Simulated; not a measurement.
# TiO, rocksalt type: two electronic states of one cell, part 2 of 2

An SCF can end in more than one state. Here TiO, rocksalt type, a known structure type filled with other elements, at an estimated volume, is run from each state found earlier: which lies lowest, and what else changes?

DFT, r2SCAN, plane waves, PAW. Earlier steps stand in the parts before.

## (4) Run from state B

Contents of input.yaml:

```yaml
crystal:
  lattice:
    - [2.25775104, 2.25775104, 0.0]
    - [-2.25775104, 2.25775104, 0.0]
    - [0.0, 0.0, 4.51550208]
  atoms:
    - { symbol: Ti, position: [0.0, 0.0, 0.0], spin: 2.0 }
    - { symbol: Ti, position: [0.5, 0.5, 0.5], spin: -2.0 }
    - { symbol: O, position: [0.0, 0.0, 0.5] }
    - { symbol: O, position: [0.5, 0.5, 0.0] }
kpoints:
  mp_grid: { grid: [7, 7, 5], shift: [0, 0, 0] }
  band_path:
    path:
      - [0.0, 0.0, 0.0]
      - [0.5, 0.5, 0.0]
      - [0.625, 0.375, 0.25]
      - [0.75, 0.0, 0.0]
      - [0.0, 0.0, 0.0]
      - [0.5, 0.0, 0.5]
      - [0.75, 0.25, 0.0]
      - [0.5, 0.5, 0.0]
    npoints: 8
magnetization:
  spin_polarized: true
scf:
  occupations: { method: fermi_dirac, width: 0.0358 }
  lower_state_search: "off"
  max_iter: 200
hamiltonian:
  pseudopotentials: { kind: paw }
  xc: r2scan
basis:
  ecutwfc: 500
  fft_grid_basis: typed
output:
  forces: true
  stress: true
  eigenvalues: true
  bader: true
  populations: true
  elf: true
  write_potential: true
  volumetric_format: npy
  dos:
    e_range: [-12, 8]
    de: 0.05
    projected: { site_lists: { O: [O], Ti: [Ti] } }
checkpoint:
  read: saved_state
```

Output:

```text
Warning: RAYON_NUM_THREADS=1 ignored (pool sized by the plan → 1); use --threads N
Engine: dft, aarch64-unknown-linux-gnu
Pseudopotentials: kind: paw
Pseudopotential: Ti, paw, valence charge 12, recommended cutoff 500 eV (meta_gga), Ti.paw
Pseudopotential: O, paw, valence charge 6, recommended cutoff 500 eV (meta_gga), O.paw
Functional definition: r2SCAN
  parameter k0 = 0.174
  parameter k1 = 0.065
  parameter a1 = 4.9479
  exchange = r2scan_x(k0 = k0, k1 = k1, a1 = a1)
  correlation = r2scan_c
Crystal: 4 atoms, lattice volume = 46.035 Å³
Basis set: ecut = 500 eV, 1149 PW (Γ), exchange–correlation on 96×96×144 points (64 copies of the dense FFT grid, shifted against one another)
Bands: 24, of which v1, the nominal top of the filled ones, is band 18 counted from 1 (17 counted from 0)
Symmetry: 16 space group operations
Space group: P4/mmm (ITA 123), of the structure as read, at distance tolerance 3.6e-5 Å
Magnetic group: BNS 123.350 (UNI 1010), of the structure as read, at distance tolerance 3.6e-5 Å
k-points: 30 of 245
Non-local potential: Ti, projectors of the file, l = 0: 3, l = 1: 2, l = 2: 3, l = 3: 1
Non-local potential: O, projectors of the file, l = 0: 2, l = 1: 2, l = 2: 1
PAW form: soft (Blöchl's): semilocal exchange-correlation on the pseudo side does not see the compensation charge
PAW frozen core: Ti, regenerated for the run's functional (the file was generated under x = pbe(κ = 0.804, μ = 0.2195149727645171), c = pbe(β = 0.06672455060314922))
PAW frozen core: O, regenerated for the run's functional (the file was generated under x = pbe(κ = 0.804, μ = 0.2195149727645171), c = pbe(β = 0.06672455060314922))
PAW one-centre angular grid: Ti, 590 points (default); XC on 160 Gauss nodes
PAW one-centre angular grid: O, 302 points (default); XC on 160 Gauss nodes
Initial density: read from a saved state, or passed on in memory by an earlier SCF of this step, an earlier step, the calling program or the single point that the run made first
Starting moments: Σ|m| = 4 μB on 2 of 4 sites; this step starts from the density that it was given
Initial wavefunctions: pseudopotential atomic-orbital guess
Functional: x = r2scan, c = r2scan; τ floored in thin density (d = 2e-4 eV/Å³)
the translation (0.5, 0.5, 0.5) carries every atom to within crystal.symmetry.tolerance of an atom of its element with the starting moment reversed, but both spin channels are solved: the run starts from a saved state that isn't shown to keep it, or this solve from the single point that its walk made first
iter 1 solved again at ethr=2.55e-5 eV; its pass at ethr=3.10e-3 eV (dr2=9.18e-3 eV) is discarded
SCF iter   1: F=-6150.226465 eV  HF=-6150.062574 eV  |F-HF|=1.64e-1  |Δ(HF+E_count)|=         —  Δρ=6.40e-3 (↑6.40e-3 ↓6.40e-3)  dr2=9.19e-3  dr2_τ=3.36e-3  dr2_m=1.02e-2  M=-0.000 μB ∫|m|=2.831 μB  β_m=0.30  ethr=2.55e-5  ⟨swp⟩=1.2  Hψ=7542  notcnv=0
preconditioner: auto → Kerker (q_TF=auto, 2.619 Å⁻¹)  [metal: Δε(μ)=0.041 eV  Ē_g=10.358 eV  σ=0.036 eV  W_gap=0.28  n_scr=14 (ndim 8)  ℏωp=24.5 eV  f_vac=0.000  D(μ)=2.89/eV (n_scr^D=28)]
spin=Collinear: Kerker preconditioning applied to the charge; magnetization (m = ρ↑ − ρ↓) channel mixes plain (no charge-response kernel on spin).
SCF iter   2: F=-6150.237464 eV  HF=-6150.189721 eV  |F-HF|=4.77e-2  |Δ(HF+E_count)|=   1.27e-1  Δρ=4.84e-3 (↑4.84e-3 ↓4.84e-3)  dr2=5.19e-3  dr2_τ=1.48e-3  dr2_m=5.93e-3  M=0.000 μB ∫|m|=2.841 μB  β_m=1.00  ethr=2.55e-5  ⟨swp⟩=2.3  Hψ=3138  notcnv=0  κ⁻¹=1.0e0(r=1)
SCF iter   3: F=-6150.243046 eV  HF=-6150.240118 eV  |F-HF|=2.93e-3  |Δ(HF+E_count)|=   5.04e-2  Δρ=1.15e-3 (↑1.15e-3 ↓1.15e-3)  dr2=6.77e-4  dr2_τ=3.82e-5  dr2_m=2.43e-4  M=-0.000 μB ∫|m|=2.853 μB  β_m=1.00  ethr=1.44e-5  ⟨swp⟩=2.4  Hψ=3144  notcnv=0  κ⁻¹=7.1e-2(r=2)
SCF iter   4: F=-6150.243377 eV  HF=-6150.241824 eV  |F-HF|=1.55e-3  |Δ(HF+E_count)|=   1.71e-3  Δρ=4.30e-4 (↑4.30e-4 ↓4.28e-4)  dr2=1.02e-4  dr2_τ=8.84e-6  dr2_m=2.53e-5  M=0.000 μB ∫|m|=2.859 μB  β_m=1.00  ethr=1.88e-6  ⟨swp⟩=2.0  Hψ=2817  notcnv=0  κ⁻¹=3.6e-3(r=3)
SCF iter   5: F=-6150.243445 eV  HF=-6150.242618 eV  |F-HF|=8.27e-4  |Δ(HF+E_count)|=   7.94e-4  Δρ=1.65e-4 (↑1.65e-4 ↓1.65e-4)  dr2=1.61e-5  dr2_τ=1.70e-6  dr2_m=2.42e-6  M=-0.000 μB ∫|m|=2.861 μB  β_m=0.30  ethr=2.84e-7  ⟨swp⟩=2.0  Hψ=2792  notcnv=0
Mixer restart at iter 5: flushing history
spin-set hold released at iteration 5 (site moments contracting): the magnetisation degrees of freedom join the quasi-Newton model from the next iteration; the mixer history was flushed
SCF iter   6: F=-6150.243471 eV  HF=-6150.243045 eV  |F-HF|=4.26e-4  |Δ(HF+E_count)|=   4.26e-4  Δρ=1.28e-4 (↑1.28e-4 ↓1.28e-4)  dr2=8.54e-6  dr2_τ=8.03e-7  dr2_m=2.19e-6  M=0.000 μB ∫|m|=2.861 μB  β_m=0.30  ethr=4.46e-8  ⟨swp⟩=2.0  Hψ=2514  notcnv=0  κ⁻¹=1.0e0(r=1)
SCF iter   7: F=-6150.243491 eV  HF=-6150.243415 eV  |F-HF|=7.62e-5  |Δ(HF+E_count)|=   3.70e-4  Δρ=8.19e-5 (↑8.02e-5 ↓8.19e-5)  dr2=3.02e-6  dr2_τ=2.02e-7  dr2_m=1.58e-6  M=-0.000 μB ∫|m|=2.861 μB  β_m=0.30  ethr=2.37e-8  ⟨swp⟩=2.0  Hψ=2544  notcnv=0  κ⁻¹=3.3e-1(r=2)
SCF iter   8: F=-6150.243497 eV  HF=-6150.243494 eV  |F-HF|=2.65e-6  |Δ(HF+E_count)|=   7.90e-5  Δρ=5.14e-5 (↑5.14e-5 ↓5.05e-5)  dr2=9.01e-7  dr2_τ=3.95e-8  dr2_m=8.54e-7  M=0.000 μB ∫|m|=2.862 μB  β_m=0.30  ethr=8.40e-9  ⟨swp⟩=2.0  Hψ=2551  notcnv=0  κ⁻¹=1.0e-1(r=3)
SCF iter   9: F=-6150.243497 eV  HF=-6150.243487 eV  |F-HF|=1.03e-5  |Δ(HF+E_count)|=   7.23e-6  Δρ=2.09e-5 (↑2.09e-5 ↓2.09e-5)  dr2=7.07e-8  dr2_τ=1.77e-8  dr2_m=1.17e-7  M=-0.000 μB ∫|m|=2.862 μB  β_m=0.30  ethr=2.78e-10  ⟨swp⟩=6.0  Hψ=8280  notcnv=0  κ⁻¹=1.9e-2(r=4)
SCF iter  10: F=-6150.243497 eV  HF=-6150.243492 eV  |F-HF|=5.51e-6  |Δ(HF+E_count)|=   4.92e-6  Δρ=1.03e-5 (↑1.03e-5 ↓1.03e-5)  dr2=2.64e-8  dr2_τ=8.25e-9  dr2_m=1.19e-8  M=0.000 μB ∫|m|=2.862 μB  β_m=0.30  ethr=1.96e-10  ⟨swp⟩=8.0  Hψ=7932  notcnv=0  κ⁻¹=5.4e-3(r=5)
SCF iter  11: F=-6150.243497 eV  HF=-6150.243497 eV  |F-HF|=4.80e-7  |Δ(HF+E_count)|=   5.24e-6  Δρ=3.80e-6 (↑3.80e-6 ↓3.76e-6)  dr2=3.89e-9  dr2_τ=7.45e-10  dr2_m=2.95e-9  M=0.000 μB ∫|m|=2.862 μB  β_m=0.30  ethr=7.32e-11  ⟨swp⟩=8.2  Hψ=8521  notcnv=0  κ⁻¹=5.2e-5(r=6)
SCF iter  12: F=-6150.243497 eV  HF=-6150.243497 eV  |F-HF|=8.17e-8  |Δ(HF+E_count)|=   4.22e-7  Δρ=2.10e-6 (↑1.98e-6 ↓2.10e-6)  dr2=1.23e-9  dr2_τ=1.35e-10  dr2_m=1.14e-9  M=-0.000 μB ∫|m|=2.862 μB  ethr=1.08e-11  ⟨swp⟩=7.2  Hψ=7263  notcnv=0
SCF 1 converged in 12 iterations: F = -6150.243497 eV  dr2 = 1.23e-9
NSCF: frozen V_eff on 57 k-points
the translation (0.5, 0.5, 0.5) carries every atom to within crystal.symmetry.tolerance of an atom of its element with the starting moment reversed, but both spin channels are solved: the SCF whose density it solves on was not solved under it
this state was not tested for a lower state beside it, because the mixer in use, unlike msr1, does not test its closes by its own steps (another_mixer; see scf.mixing.algorithm and scf.lower_state_search)
SCF converged after 12 iterations
Magnetization: -0.0000 μB (18.0000 up, 18.0000 down)
Absolute magnetization: 2.8652 μB (∫|ρ↑−ρ↓|, with the PAW one-centre terms)
Spin contamination: 1.1668 ħ² per cell (⟨S²⟩ above its minimum at these occupations)
Per-site moments (μB) at R_I (Å): [(1.0620965324976717, 0.931322304), (-1.062097796912194, 0.931322304), (-0.0020818838180599354, 0.931322304), (0.0020818242722386742, 0.931322304)]
Free energy (F): -6150.243497 eV
Harris-Foulkes:  -6150.243497 eV  (|F-HF|=8.17e-8)
Internal energy: -6150.231890 eV  (E = F + TS)
E sigma→0 (E₀):  -6150.237694 eV
Entropy (-TS):   -0.011607 eV (-2.902 meV/atom)
Fermi energy:    14.288834 eV
--- Per-component energies (eV) ---
  E_band       = -315.464343
  E_kinetic    = 895.482677
  E_local      = -2076.780731  (includes V_loc(G=0)·N_el)
  E_nonlocal   = 116.756645
  E_hartree    = 815.751591
  E_xc         = -332.260532
  E_vxc        = -475.950204  (∫ρ·V_xc dr)
  E_paw        = -2436.450898  (= ΣΔE_a)
  E_vpaw       = -438.230962  (= ΣTr[D̂ρ^β])
  E_aug_tail   = 0.002236  (compensation charges beyond the density's cutoff)
  E_vtau       = 31.753939  (kinetic-family band-sum trace: ∫τ·v_τ [+ j·A + Jᵃ·Aᵃ] dr)
  E_ewald      = -3132.162082
  E_core_change = -0.570796  (= ΣΔE_core)
  E_smearing   = -0.011607  (= −TS)
  E_closure    = -0.000000  (closes the sum)
  Σ components = -6150.243497   (vs F -6150.243497, Δ=0.00e0)
--- Forces (eV/Å), atoms counted from 1 ---
  atom   1  Ti    -0.00000000     0.00000000     0.00000000
  atom   2  Ti    -0.00000000     0.00000000     0.00000000
  atom   3  O     -0.00000000    -0.00000000     0.00000000
  atom   4  O     -0.00000000    -0.00000000     0.00000000
  max |Σ_I F_I| component: 9.07e-30 eV/Å
--- Stress (GPa, compression-positive) ---
      -22.787999       0.000000       0.000000
       -0.000000     -22.787999       0.000000
        0.000000       0.000000     -20.343591
  P = ⅓ Tr σ = -21.9732 GPa (-219.732 kbar)
--- Band table (eV; the first three rows and the last of 60) ---
  k-point 0 ↑: bands = ["-46.2081", "-44.7428", "-21.4829", "-21.4529", "-21.4529", "-20.0447", "-20.0447", "-19.7421", "-7.9189", "-7.3506", "6.9219", "8.4588", "8.4588", "9.1696", "9.1696", "9.2212", "11.7997", "13.6383", "13.6383", "14.2847", "14.7779", "15.1983", "15.5061", "16.2984"]
  k-point 1 ↑: bands = ["-46.2079", "-44.7430", "-21.4854", "-21.4522", "-21.4522", "-20.0455", "-20.0455", "-19.7555", "-7.8094", "-7.3452", "6.7905", "8.4558", "8.4715", "8.4715", "9.0267", "9.0267", "11.9200", "13.9300", "13.9300", "14.0886", "15.1804", "15.2535", "16.2324", "16.2792"]
  k-point 2 ↑: bands = ["-46.2075", "-44.7432", "-21.4895", "-21.4509", "-21.4509", "-20.0466", "-20.0466", "-19.7772", "-7.5732", "-7.3929", "6.7503", "7.3125", "8.5360", "8.5360", "8.7701", "8.7701", "12.1706", "13.7194", "14.4333", "14.4333", "15.3627", "15.6077", "16.1058", "16.3352"]
  k-point 29 ↓: bands = ["-46.1804", "-44.7154", "-21.5889", "-21.5846", "-21.4574", "-20.1856", "-20.1832", "-19.7437", "-7.1905", "-7.1752", "6.9179", "7.1601", "7.1782", "7.5917", "7.6888", "7.8046", "13.4853", "13.5678", "15.4761", "15.7774", "15.8588", "16.1362", "16.6940", "17.2038"]
--- Löwdin populations: 4 sites ---
  site symbol       q [e]    m [muB]
     0     Ti     11.0890     1.4551
     1     Ti     11.0890    -1.4551
     2      O      6.8361     0.0043
     3      O      6.8361    -0.0043
  spilling = 0.004160 (of n_electrons = 36.000000)
--- Bader charges: 4 sites ---
  site symbol  charge [e]  shift [e]    m [muB]
     0     Ti      1.5584     0.0011     1.2926
     1     Ti      1.5584     0.0011    -1.2926
     2      O     -1.5584     0.0011    -0.0420
     3      O     -1.5584     0.0011     0.0420
  estimated error of the sums over rays = 3.6e-4 e
```

It took 34 s on 1 thread of an Arm CPU, shared host; peak memory 0.46 GiB.

## (5) What state B looks like

States per cell by energy window, from dos.tsv and pdos.tsv (tetrahedra; eV from the Fermi level):

| from | to | total | up | down | O p | Ti d |
| --- | --- | --- | --- | --- | --- | --- |
| -8.0 | -7.0 | 3.22 | 1.61 | 1.61 | 2.45 | 0.36 |
| -7.0 | -6.0 | 6.71 | 3.35 | 3.35 | 5.54 | 1.00 |
| -6.0 | -5.0 | 1.53 | 0.76 | 0.76 | 1.36 | 0.14 |
| -5.0 | -4.0 | 0.00 | 0.00 | 0.00 | 0.00 | 0.00 |
| -4.0 | -3.0 | 0.00 | 0.00 | 0.00 | 0.00 | 0.00 |
| -3.0 | -2.0 | 0.06 | 0.03 | 0.03 | 0.00 | 0.06 |
| -2.0 | -1.0 | 0.98 | 0.49 | 0.49 | 0.06 | 0.90 |
| -1.0 | 0.0 | 2.98 | 1.49 | 1.49 | 0.24 | 2.70 |
| 0.0 | 1.0 | 2.23 | 1.12 | 1.12 | 0.15 | 2.05 |

The bands computed are complete only to about 2.0 eV above the Fermi level.

By element, from the tables in the log (a charge is positive for electrons lost): Löwdin charges also hold the electrons that the projection spills.

| element | atoms | Bader charge (e) | Bader volume (Å³) | Löwdin charge (e) | Bader moment, size (μB) |
| --- | --- | --- | --- | --- | --- |
| Ti | 2 | +1.56 | 10.4 | +0.91 | 1.29 |
| O | 2 | -1.56 | 12.6 | -0.84 | 0.04 |

Löwdin charges rest on a small set of atomic orbitals that misses 0.4 % of the electrons, so they need not add up to the cell's charge and can differ from Bader's even in sign.

The main site moments: Ti1 up, Ti2 down.

## (6) Results

What follows sums up all 2 parts.

```
state  free energy (meV/atom)  largest site moment (μB)  size of the net moment (μB/cell)  gap (eV)  pressure (GPa)  largest force (eV/Å)  SCF cycles
    A                    72.1                      0.00                              0.00     metal           -29.2                  0.00          26
    B                     0.0                      1.06                              0.00     metal           -22.0                  0.00          12
```

What this shows: State B lies lowest, 72.1 meV per atom under state A. At the same volume their pressures differ by 7.2 GPa, the state with the larger moments having the higher pressure, so it wants the larger volume. Every run converged, so convergence alone does not show that a state is the lowest.
